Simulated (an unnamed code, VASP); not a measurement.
Sb in VASP and in the unnamed code

Contents of INCAR:

```
  PREC = Accurate
  ENCUT = 520
  EDIFF = 1E-7
  ISMEAR = 0
  SIGMA = 0.1
  LREAL = False
  LASPH = True
  NELM = 80
  ALGO = Normal
  ISIF = 2
  LWAVE = False
  LCHARG = True
  LDIPOL = True
  IDIPOL = 3
  DIPOL = 0.5 0.5 0.500
  GGA = PE
  IVDW = 12
  LELF = True
  LVHAR = True
  LVACPOTAV = True
  NBANDS = 12
```

File KPOINTS:

```
regular mesh
0
Gamma
  6 6 1
```

The input POSCAR:

```
Sb
1.0
    3.1585604600      0.0000000000      0.0000000000
    0.0000000000      3.1585604600      0.0000000000
    0.0000000000      0.0000000000     18.0000000000
Sb
2
Direct
    0.0000000000      0.0000000000      0.3950000000
    0.5000000000      0.0000000000      0.6050000000
```

Input for the unnamed code:

```yaml
crystal:
  lattice:
    - [3.15856046, 0.0, 0.0]
    - [0.0, 3.15856046, 0.0]
    - [0.0, 0.0, 18.0]
  atoms:
    - { symbol: Sb, position: [0.0, 0.0, 0.395] }
    - { symbol: Sb, position: [0.5, 0.0, 0.605] }
  periodic: [true, true, false]
basis:
  ecutwfc: 420
kpoints:
  mp_grid: { grid: [6, 6, 1] }
hamiltonian:
  xc: pbe
  dispersion: d3bj
scf:
  occupations: { method: gaussian, width: 0.1 }
  lower_state_search: "off"
output:
  forces: true
  stress: true
  eigenvalues: true
```

Alike in both runs: task single point; functional PBE; dispersion D3(BJ); k mesh 6 × 6 × 1; occupations gaussian, width 0.1 eV; no spin polarisation.

|  | VASP | unnamed code |
| --- | --- | --- |
| version | VASP 6.6.1 | unnamed code |
| potentials or method | VASP PAW PBE potentials, release 64 (Sb) | scalar-relativistic, plane waves, PAW |
| plane-wave cutoff (eV) | 520 | 420 |
| valence electrons in the cell | 10 | 30 |

```csv
,VASP,unnamed code,unnamed code less VASP
gap on the k mesh at the Fermi level (eV),none,none,-
rms of the force components (eV/Å),0.296,0.295,-0.0006
```

Atom by atom the forces differ by 0.001 eV/Å (rms over components). A gap of «none» marks a metal or a gap that the smearing closes. The two sets of potentials don't hold the same shells in valence. The unnamed code warned: «slab_cell_height_set».

The runs have no spin-orbit coupling, so splittings on Sb are missing.

Run times:

|  | VASP | unnamed code |
| --- | --- | --- |
| wall time | not given | 6.3 s |
| run on | 1 core | 1 thread |
| processor | AMD EPYC 9R45 (Zen 5) | Arm Neoverse V2 |
| launch command | `mpirun -np 1 vasp_std > vasp.out` | `dft run input.yaml --threads 1 --pin off --max-ram 2048MiB --backend cpu --events-out ev --progress --plain --runs-dir out` |

Each run was timed once on a host shared with other jobs, which can slow it. A run may also have computed things that aren't shown. The unnamed code was a development build. These times show the scale of the cost.
